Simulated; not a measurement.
Equation of state of rhodium, bcc

All numbers below come from DFT, LDA (PW92), plane waves (420 eV) with PAW, scalar-relativistic. The PAW files were generated under PBE, with cores re-solved for the functional.

The cell is scaled uniformly from the relaxed one, with fractional coordinates and shape fixed. Energies are extrapolated to zero smearing, pressures are those at the given smearing. Magnetic state: spin not included.

```json
{"V (Å³/atom)": "11.980", "E − E₀ (meV/atom)": "221.8", "P (GPa)": "50.57"}
{"V (Å³/atom)": "12.524", "E − E₀ (meV/atom)": "88.9", "P (GPa)": "29.55"}
{"V (Å³/atom)": "13.069", "E − E₀ (meV/atom)": "19.4", "P (GPa)": "13.00"}
{"V (Å³/atom)": "13.613", "E − E₀ (meV/atom)": "0.0", "P (GPa)": "-0.01"}
{"V (Å³/atom)": "14.158", "E − E₀ (meV/atom)": "19.9", "P (GPa)": "-10.23"}
{"V (Å³/atom)": "14.702", "E − E₀ (meV/atom)": "70.5", "P (GPa)": "-18.22"}
{"V (Å³/atom)": "15.247", "E − E₀ (meV/atom)": "145.3", "P (GPa)": "-24.43"}
```

Fit a third-order Birch-Murnaghan equation.

V₀ = 13.59 Å³/atom, B₀ = 290 GPa, B₀′ = 5.0.

Timing: 7 timed runs behind this needed 0.85 to 1.7 s of wall time each (median 1.2 s), on 2 threads (processor not recorded). The program was a development build.
